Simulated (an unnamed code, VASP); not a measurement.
**C (graphene on Cu(111)) in two plane-wave programs**

Wanted: the spread between two codes on one cell, functional and k mesh. The cell is taken from a series of runs on this material, whose earlier steps may have relaxed, scaled, displaced or heated it; both programs get it as it stands.

Calculated with the unnamed code; plane waves, with VASP 6.6.1 beside it; PBE with D3(BJ).

## 1. Starting point

The cell holds 16 atoms: 16 C. Its edges and angles: a = 8.895 Å, b = 4.934 Å, c = 24.546 Å, α = 90.0°, β = 90.0°, γ = 73.9°. 1 layer(s) of graphene at its own lattice constant on a slab of Cu(111) strained in the plane by up to 4.0 % to a common cell of 42 A^2; gaps of 3.25 A as starting values, lowest layers held; (so at first; earlier steps may have moved the atoms), displaced by a Gaussian of 0.01 A. Lattice constants are starting values near those of PBE. Vacuum lies along c.

Structure file:

```xyz
16
Lattice="8.8949 0.0000 0.0000 1.3684 4.7404 0.0000 0.0000 0.0000 24.5460" Properties=species:S:1:pos:R:3
C     0.0101    0.0021   16.9880
C     2.7449    4.3485   16.9878
C     0.6942    2.3723   16.9883
C     2.0608    1.9783   16.9876
C     2.4048    0.5943   16.9885
C     3.7712    0.2005   16.9878
C     3.0890    2.9646   16.9883
C     4.4557    2.5707   16.9878
C     4.7996    1.1867   16.9885
C     6.1660    0.7932   16.9876
C     5.4837    3.5569   16.9885
C     6.8503    3.1634   16.9876
C     7.1944    1.7791   16.9883
C     8.5610    1.3862   16.9873
C     7.8786    4.1493   16.9883
C     9.2453    3.7564   16.9876
```

## 2. VASP: single point, PBE with D3(BJ)

A single point takes one fixed geometry, so differences don't come from the geometry; what else differs is listed under the comparison.

Lines of VASP's logs that name or quote its potential files are left out.

Input file INCAR:

```
SYSTEM = C
PREC = Accurate
ENCUT = 520
EDIFF = 1E-06
NELM = 120
ISMEAR = -1
SIGMA = 0.1
LREAL = .FALSE.
ALGO = Normal
GGA = PE
IVDW = 12
NBANDS = 48
LORBIT = 11
LWAVE = .FALSE.
LCHARG = .FALSE.
ISIF = 2
LASPH = .TRUE.
GGA_COMPAT = .FALSE.
EFERMI = MIDGAP
KPAR = 4
```

Input file POSCAR:

```
C
1.0
    8.8948900000      0.0000000000      0.0000000000
    1.3684500000      4.7404300000      0.0000000000
    0.0000000000      0.0000000000     24.5460000000
C
16
Direct
    0.0010700000      0.0004400000      0.6920900000
    0.1674700000      0.9173200000      0.6920800000
    0.0010600000      0.5004300000      0.6921000000
    0.1674800000      0.4173300000      0.6920700000
    0.2510700000      0.1253700000      0.6921100000
    0.4174700000      0.0423000000      0.6920800000
    0.2510700000      0.6253800000      0.6921000000
    0.4175000000      0.5422900000      0.6920800000
    0.5010800000      0.2503300000      0.6921100000
    0.6674600000      0.1673300000      0.6920700000
    0.5010600000      0.7503300000      0.6921100000
    0.6674700000      0.6673300000      0.6920700000
    0.7510800000      0.3753000000      0.6921000000
    0.9174700000      0.2924300000      0.6920600000
    0.7510800000      0.8752900000      0.6921000000
    0.9174800000      0.7924200000      0.6920700000
```

Input file KPOINTS:

```
Automatic mesh
0
Gamma
2 4 1
0 0 0
```

The projector-augmented-wave data sets are C (PBE family, release 64).

The run is started by

```console
$ mpirun -np 4 vasp_std
```

Numbers of over 12 decimals in the logs are rounded to 6 here.

Output:

```text
[banner, memory and clock lines left out]
running    4 mpi-ranks, on    1 nodes
 distrk:  each k-point on    1 cores,    4 groups
 distr:  one band on    1 cores,    1 groups

 POSCAR found type information on POSCAR C
 POSCAR found :  1 types and      16 ions
 LDA part: xc-table for (Slater+PW92), standard interpolation
|                                                                             |
|           W    W    AA    RRRRR   N    N  II  N    N   GGGG   !!!           |
|           W    W   A  A   R    R  NN   N  II  NN   N  G    G  !!!           |
|           W    W  A    A  R    R  N N  N  II  N N  N  G       !!!           |
|           W WW W  AAAAAA  RRRRR   N  N N  II  N  N N  G  GGG   !            |
|           WW  WW  A    A  R   R   N   NN  II  N   NN  G    G                |
|           W    W  A    A  R    R  N    N  II  N    N   GGGG   !!!           |
|                                                                             |
|     Your reciprocal lattice and k-lattice belong to different lattice       |
|     classes:                                                                |
|                                                                             |
|        The reciprocal lattice is base centered orthorhombic,                |
|        whereas your k-lattice is simple monoclinic.                         |
|                                                                             |
|     Results are often still useful ...                                      |
|                                                                             |

 POSCAR, INCAR and KPOINTS ok, starting setup
 FFT: planning ... GRIDC
 FFT: planning ... GRID_SOFT
 FFT: planning ... GRID
 WAVECAR not read
 entering main loop
       N       E                     dE             d eps       ncg     rms          rms(c)
DAV:   1     0.591293236018E+03    0.59129E+03   -0.21914E+04   656   0.944E+02
DAV:   2    -0.312222526816E+02   -0.62252E+03   -0.57441E+03   912   0.219E+02
DAV:   3    -0.153123831881E+03   -0.12190E+03   -0.12141E+03   696   0.108E+02
DAV:   4    -0.157666765925E+03   -0.45429E+01   -0.45267E+01   728   0.274E+01
DAV:   5    -0.157785791445E+03   -0.11903E+00   -0.11883E+00   840   0.400E+00    0.178E+01
DAV:   6    -0.150516636934E+03    0.72692E+01   -0.67169E+00   680   0.899E+00    0.105E+01
DAV:   7    -0.147710608292E+03    0.28060E+01   -0.92794E+00   672   0.104E+01    0.269E+00
DAV:   8    -0.147659981522E+03    0.50627E-01   -0.21600E-01   696   0.177E+00    0.260E-01
DAV:   9    -0.147649177343E+03    0.10804E-01   -0.13314E-02   768   0.398E-01    0.199E-01
DAV:  10    -0.147632249565E+03    0.16928E-01   -0.18861E-02   656   0.351E-01    0.129E-01
DAV:  11    -0.147634909292E+03   -0.26597E-02   -0.29716E-03   640   0.166E-01    0.850E-02
DAV:  12    -0.147637590688E+03   -0.26814E-02   -0.11006E-03   680   0.110E-01    0.293E-02
DAV:  13    -0.147640263030E+03   -0.26723E-02   -0.11584E-04   616   0.304E-02    0.252E-02
DAV:  14    -0.147644310008E+03   -0.40470E-02   -0.47639E-04   600   0.472E-02    0.976E-03
DAV:  15    -0.147645535657E+03   -0.12256E-02   -0.98421E-05   624   0.245E-02    0.731E-03
DAV:  16    -0.147645940561E+03   -0.40490E-03   -0.11356E-05   512   0.965E-03    0.357E-03
DAV:  17    -0.147646237301E+03   -0.29674E-03   -0.11862E-05   512   0.716E-03    0.180E-03
DAV:  18    -0.147646295812E+03   -0.58512E-04   -0.58614E-07   408   0.231E-03    0.813E-04
DAV:  19    -0.147646324056E+03   -0.28243E-04   -0.26160E-07   384   0.159E-03    0.474E-04
DAV:  20    -0.147646332132E+03   -0.80768E-05   -0.61471E-08   440   0.864E-04    0.128E-04
DAV:  21    -0.147646334398E+03   -0.22659E-05   -0.15889E-08   384   0.436E-04    0.865E-05
DAV:  22    -0.147646335029E+03   -0.63103E-06   -0.22575E-09   440   0.267E-04
   1 F= -.14906333E+03 E0= -.14906307E+03  d E =-.514438E-03
```

From OUTCAR (step 2):

```text
ion  position               nearest neighbor table
   1  0.001  0.000  0.692-   2 1.42  16 1.42  14 1.43
   2  0.167  0.917  0.692-   1 1.42   5 1.42   7 1.43
   3  0.001  0.500  0.692-   4 1.42  14 1.42  16 1.43
   4  0.167  0.417  0.692-   3 1.42   7 1.42   5 1.43
   5  0.251  0.125  0.692-   6 1.42   2 1.42   4 1.43
   6  0.417  0.042  0.692-   5 1.42   9 1.42  11 1.43
   7  0.251  0.625  0.692-   8 1.42   4 1.42   2 1.43
   8  0.417  0.542  0.692-   7 1.42  11 1.42   9 1.43
   9  0.501  0.250  0.692-  10 1.42   6 1.42   8 1.43
  10  0.667  0.167  0.692-   9 1.42  13 1.42  15 1.43
  11  0.501  0.750  0.692-  12 1.42   8 1.42   6 1.43
  12  0.667  0.667  0.692-  11 1.42  15 1.42  13 1.43
  13  0.751  0.375  0.692-  14 1.42  10 1.42  12 1.43
  14  0.917  0.292  0.692-  13 1.42   3 1.42   1 1.43
  15  0.751  0.875  0.692-  16 1.42  12 1.42  10 1.43
  16  0.917  0.792  0.692-  15 1.42   1 1.42   3 1.43

  LATTYP: Found a base centered orthorhombic cell.
 ALAT       =     4.9339975666
 B/A-ratio  =     3.4641002616
 C/A-ratio  =     4.9748707146

 Subroutine GETGRP returns: Found  1 space group operations
 (whereof  1 operations were pure point group operations)

The static configuration has the point symmetry C_1 .

 Found      6 irreducible k-points:

   k-points           NKPTS =      6   k-points in BZ     NKDIM =      6   number of bands    NBANDS=     48

   dimension x,y,z NGX =    70 NGY =   40 NGZ =  192
   dimension x,y,z NGXF=   140 NGYF=   80 NGZF=  384

   ENCUT  =  520.0 eV  38.22 Ry    6.18 a.u.  16.54  9.17 45.64*2*pi/ulx,y,z

   NELECT =      64.0000    total number of electrons

 k-points in reciprocal lattice and weights: Automatic mesh
   0.00000000  0.00000000  0.00000000       0.125
   0.50000000  0.00000000  0.00000000       0.125
   0.00000000  0.25000000  0.00000000       0.250
   0.50000000  0.25000000  0.00000000       0.250
   0.00000000  0.50000000  0.00000000       0.125
   0.50000000  0.50000000  0.00000000       0.125

 average (electrostatic) potential at core
       1 -58.4738       2 -58.4738       3 -58.4738       4 -58.4738       5 -58.4737
       6 -58.4739       7 -58.4739       8 -58.4738       9 -58.4738      10 -58.4737
      11 -58.4737      12 -58.4736      13 -58.4737      14 -58.4738      15 -58.4736
      16 -58.4737

 E-fermi :  -3.0367

 k-point     1 :       0.0000    0.0000    0.0000
  band No.  band energies     occupation
    ...
     28      -5.5966      2.00000
     29      -5.5953      2.00000
     30      -5.5899      2.00000
     31      -5.5893      2.00000
     32      -5.3677      2.00000
     33      -1.3725      0.00000
     34      -0.7896      0.00000
     35      -0.7876      0.00000
     36      -0.7786      0.00000
     37      -0.7753      0.00000
    ...

 k-point     2 :       0.5000    0.0000    0.0000
  band No.  band energies     occupation
    ...
     28      -6.7468      2.00000
     29      -5.7659      2.00000
     30      -5.7656      2.00000
     31      -5.3954      2.00000
     32      -5.3850      2.00000
     33      -1.3446      0.00000
     34      -1.3274      0.00000
     35      -0.2007      0.00000
     36      -0.2004      0.00000
     37       0.7421      0.00000
    ...

 k-point     3 :       0.0000    0.2500    0.0000
  band No.  band energies     occupation
    ...
     28      -7.1701      2.00000
     29      -6.7063      2.00000
     30      -5.2011      2.00000
     31      -5.1860      2.00000
     32      -4.4052      2.00000
     33      -1.7890      0.00001
     34      -1.2936      0.00000
     35      -1.1302      0.00000
     36       0.6482      0.00000
     37       1.1639      0.00000
    ...

 Edisp (eV)   -1.41699

  Total      -0.76892     0.73486    -0.08578     0.13776    -0.00017    -0.00004
  in kB      -1.19028     1.13756    -0.13278     0.21325    -0.00026    -0.00006
  external pressure =       -0.06 kB  Pullay stress =        0.00 kB

  energy-cutoff  :      520.00
  volume of cell :     1035.00
      direct lattice vectors                 reciprocal lattice vectors
     8.894890000  0.000000000  0.000000000     0.112424100 -0.032454178  0.000000000
     1.368450000  4.740430000  0.000000000     0.000000000  0.210951327  0.000000000
     0.000000000  0.000000000 24.546000000     0.000000000  0.000000000  0.040739835

 POSITION                                       TOTAL-FORCE (eV/Angst)
 -----------------------------------------------------------------------------------
      0.01012      0.00209     16.98804        -0.001724     -0.016798     -0.009054
      2.74493      4.34849     16.98780         0.005548      0.024382      0.008546
      0.69424      2.37225     16.98829         0.007154     -0.014122     -0.013676
      2.06081      1.97832     16.98755        -0.001654      0.021527      0.013165
      2.40480      0.59431     16.98853        -0.002728     -0.019840     -0.013066
      3.77124      0.20052     16.98780         0.002908      0.018878      0.012921
      3.08904      2.96457     16.98829         0.002186     -0.025073     -0.009393
      4.45571      2.57069     16.98780        -0.012095      0.020573      0.011583
      4.79962      1.18667     16.98853        -0.006731     -0.015679     -0.013561
      6.16597      0.79322     16.98755         0.010250     -0.000429      0.013691
      5.48366      3.55689     16.98853         0.007108     -0.012144     -0.013185
      6.85028      3.16343     16.98755         0.001025      0.001805      0.014082
      7.19435      1.77908     16.98829        -0.005618      0.003581     -0.014176
      8.56097      1.38624     16.98730        -0.000238      0.001693      0.014318
      7.87856      4.14925     16.98829        -0.001834      0.006412     -0.012849
      9.24527      3.75641     16.98755        -0.003556      0.005235      0.010653
 -----------------------------------------------------------------------------------
    total drift:                               -0.000500      0.001061     -0.000679

  FREE ENERGIE OF THE ION-ELECTRON SYSTEM (eV)
  ---------------------------------------------------
  free  energy   TOTEN  =      -149.0633289871 eV

  energy  without entropy=     -149.0628145492  energy(sigma->0) =     -149.06307177

 total charge
# of ion       s       p       d       tot
------------------------------------------
    1        0.862   1.785   0.000   2.648
    2        0.862   1.785   0.000   2.648
    3        0.862   1.785   0.000   2.648
    4        0.862   1.785   0.000   2.648
    5        0.862   1.785   0.000   2.648
    6        0.862   1.785   0.000   2.648
    7        0.862   1.785   0.000   2.648
    8        0.862   1.785   0.000   2.648
    9        0.862   1.785   0.000   2.648
   10        0.862   1.785   0.000   2.648
   11        0.862   1.785   0.000   2.648
   12        0.862   1.785   0.000   2.648
   13        0.862   1.785   0.000   2.648
   14        0.862   1.785   0.000   2.648
   15        0.862   1.785   0.000   2.648
   16        0.862   1.785   0.000   2.648
--------------------------------------------------
tot         13.799  28.564   0.000  42.362

[... 3 further parts left out ...]
```

(Continued in part 2 of 2.)

[Lines on the potential files, build, host, timing and source positions are cut from VASP's logs without a mark.]

[Logs are printed without paths, hosts, clocks, repeated set-up lines and the standing remarks that a program may print on its own settings, such as how far it seeks lower states.]

[Hosts, paths, dates, database ids (printed as entryN), source tags and the programs' standing remarks are cut or masked in the printed files.]

[VASP runs that did not converge can be left out without a line of their own.]
